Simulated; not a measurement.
Settings compared: NbRh

Run with:

```bash
dft run input.yaml --threads 1 --pin off --max-ram 2560MiB --backend cpu --events-out ev --progress --plain --runs-dir out
```

input.yaml:

```yaml
crystal:
  lattice:
    - [2.874626, 0.0, 0.0]
    - [0.0, 2.874626, 0.0]
    - [0.0, 0.0, 3.759288]
  atoms:
    - { symbol: Rh, position: [0.0, 0.0, 0.0] }
    - { symbol: Nb, position: [0.5, 0.5, 0.5] }
  symmetry: { tolerance: 0.0003 }
kpoints:
  mp_grid: { grid: [6, 6, 5], shift: [0, 0, 0] }
magnetization:
  spin_polarized: false
scf:
  occupations: { method: fermi_dirac }
hamiltonian:
  pseudopotentials: { kind: paw }
  xc: pbe
basis:
  ecutwfc: 420
output:
  forces: true
  stress: true
  eigenvalues: true
  write_density: true
  write_potential: true
  elf: true
  volumetric_format: npy
```

Origin of the cell: a known structure type with other elements, at an estimated volume, so it need not be a known compound.

The smearing width isn't typed, so it takes its default of 0.1 eV.

Output of this run (shortened):

```
SCF iter   1: F=—  HF=-10955.996481 eV  Δρ=6.75e-3  dr2=1.18e-2
SCF iter   2: F=—  HF=-10955.996672 eV  Δρ=3.43e-3  dr2=3.64e-3
SCF iter   3: F=—  HF=-10955.996284 eV  Δρ=4.59e-4  dr2=1.06e-4
SCF iter   4: F=—  HF=-10955.996277 eV  Δρ=1.44e-4  dr2=4.59e-6
SCF iter   5: F=—  HF=-10955.996297 eV  Δρ=4.02e-5  dr2=3.38e-7
SCF iter   6: F=-10955.996297 eV  HF=-10955.996297 eV  Δρ=5.30e-6  dr2=2.53e-9
SCF 1 converged in 6 iterations: F = -10955.996297 eV  dr2 = 2.53e-9
SCF converged after 6 iterations
Free energy (F): -10955.996297 eV
Harris-Foulkes:  -10955.996297 eV  (|F-HF|=3.27e-11)
Internal energy: -10955.925982 eV  (E = F + TS)
E sigma→0 (E₀):  -10955.961139 eV
Entropy (-TS):   -0.070315 eV (-35.157 meV/atom)
Fermi energy:    20.638572 eV
--- Per-component energies (eV) ---
  E_band       = -155.465401
  E_kinetic    = 970.101269
  E_local      = -2383.840817  (includes V_loc(G=0)·N_el)
  E_nonlocal   = 473.184445
  E_hartree    = 828.439026
  E_xc         = -398.729316
  E_vxc        = -493.234344  (∫ρ·V_xc dr)
  E_paw        = -6660.082291  (= ΣΔE_a)
  E_vpaw       = -378.553893  (= ΣTr[D̂ρ^β])
  E_aug_tail   = 0.000872  (compensation charges beyond the density's cutoff)
  E_ewald      = -3784.999169
  E_smearing   = -0.070315  (= −TS)
  Σ components = -10955.996297   (vs F -10955.996297, Δ=0.00e0)
--- Forces (eV/Å), atoms counted from 1 ---
  atom   1  Rh    -0.000000     0.000000     0.000000
  atom   2  Nb     0.000000    -0.000000     0.000000
  max |Σ_I F_I| component: 0.0 eV/Å
--- Stress (GPa, compression-positive) ---
        3.254384       0.000000       0.000000
        0.000000       3.254384       0.000000
        0.000000       0.000000      10.981007
  P = ⅓ Tr σ = 5.8299 GPa (58.299 kbar)
```

The same input was run again with these changes:

1. `hamiltonian.pseudopotentials` { kind: paw } → { kind: paw, source: jth }; `crystal.symmetry` { tolerance: 0.0003 } → { detect: false }; `scf.n_extra_bands` default → 4
2. `basis.ecutwfc` 420 → "51.4 Ry"; `scf.mixing.preconditioner` default → local_kerker
3. `hamiltonian.hubbard` default → { sites: [{ species: Nb, l: d, u_eff: 3.0 }], double_counting: fll }
4. `magnetization` { spin_polarized: false } → { spin_polarized: true } (starts: ferro); typed moments: Rh1 3, Nb2 1

```
 run        end  SCF iterations  P (GPa)  max force component (eV/Å)  moment (μB)  ΔE(σ→0) (meV/atom)
base  converged               6     5.83                       0.000            –                   0
   1  converged               8     5.88                       0.000            –                   –
   2  converged               6     5.82                       0.000            –               -1.70
   3  converged               9     7.65                       0.000            –                   –
   4  converged              13     5.83                       0.000         0.00                0.00
```

Energies are compared only where functional, datasets, charge and starting cell are the same.

Caveats of the base run: no moments, though an odd count or open d shells may carry them; the k mesh is coarse if the cell is a metal.

Run 1: the cutoff lies below the datasets' advice.
Run 4: a starting moment was lost.

The base run ran for 1.8 s of wall time on 1 CPU thread(s) of a shared host, from the program's own first density.
